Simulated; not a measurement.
Level of theory: DFT PBE, scalar-relativistic, plane waves, PAW. Several structures of CuGe3Sb2I were relaxed, and the powder pattern of one of them was computed from 10° to 70° in 2θ (λ = 1.5406 Å; lines under 1 % are left out).

Cu Kα1 powder pattern (kinematic, no thermal factors).
| 2θ (°) | relative intensity |
| --- | --- |
| 20.93 | 1 |
| 24.46 | 80 |
| 25.46 | 28 |
| 28.04 | 24 |
| 28.25 | 13 |
| 32.41 | 26 |
| 37.54 | 100 |
| 42.61 | 2 |
| 43.05 | 67 |
| 43.38 | 13 |
| 43.66 | 2 |
| 49.74 | 3 |
| 50.14 | 11 |
| 50.16 | 3 |
| 50.68 | 4 |
| 52.17 | 25 |
| 52.29 | 2 |
| 54.90 | 6 |
| 57.95 | 4 |
| 58.42 | 27 |
| 62.18 | 4 |
| 62.77 | 4 |
| 63.84 | 11 |
| 66.05 | 1 |
| 67.86 | 1 |
| 68.18 | 9 |
| 68.20 | 6 |
| 68.63 | 3 |
| 69.98 | 2 |

Question: Which structure gives it?
A. Space group Pmm2 (No. 25), orthorhombic, a = 4.100 Å, b = 10.014 Å, c = 4.415 Å. Around Cu lie 4 Ge at 2.52–2.66 Å and 4 Sb at 2.94 Å; around Ge on a site of symmetry m lie 2 Cu at 2.52–2.66 Å, 1 Ge at 2.71 Å and 2 Sb at 2.73 Å; Sb has 2 Ge at 2.73 Å, 2 Cu at 2.94 Å and 1 Ge at 3.01 Å; I is surrounded by 4 Ge at 3.00–3.03 Å; 1 more site not described.
B. Space group P-6m2 (No. 187), hexagonal, a = 4.199 Å, c = 12.720 Å. Cu has 3 Ge at 2.42 Å and 6 Ge at 3.13 Å; Ge on a site of symmetry 3m is surrounded by 3 Sb at 2.79 Å, 3 Cu at 3.13 Å and 3 Ge at 3.13 Å; Sb is surrounded by 3 Ge at 2.79 Å, 1 I at 3.00 Å and 1 Ge at 3.36 Å; I is surrounded by 2 Sb at 3.00 Å; 1 more site not described.
C. Space group P4/mmm (No. 123), tetragonal, a = 3.838 Å, c = 12.478 Å. Around Cu lie 2 Ge at 2.37 Å and 4 Ge at 2.71 Å; around Ge on a site of symmetry 4mm lie 1 Cu at 2.37 Å and 4 Sb at 2.85 Å; around Sb lie 4 Ge at 2.85 Å, 1 I at 3.00 Å and 1 Ge at 3.24 Å; around I lie 2 Sb at 3.00 Å; 1 more site not described.

Answer: B. Its strongest line, at 2θ = 37.54°, has d = λ/(2 sin θ) = 2.394 Å and is the (1 0 4) reflection of the conventional P-6m2 cell with a = 4.199 Å, c = 12.720 Å. The others have their strongest lines at 29.7° (A); 33.0° (C).

The cells needn't be stable.
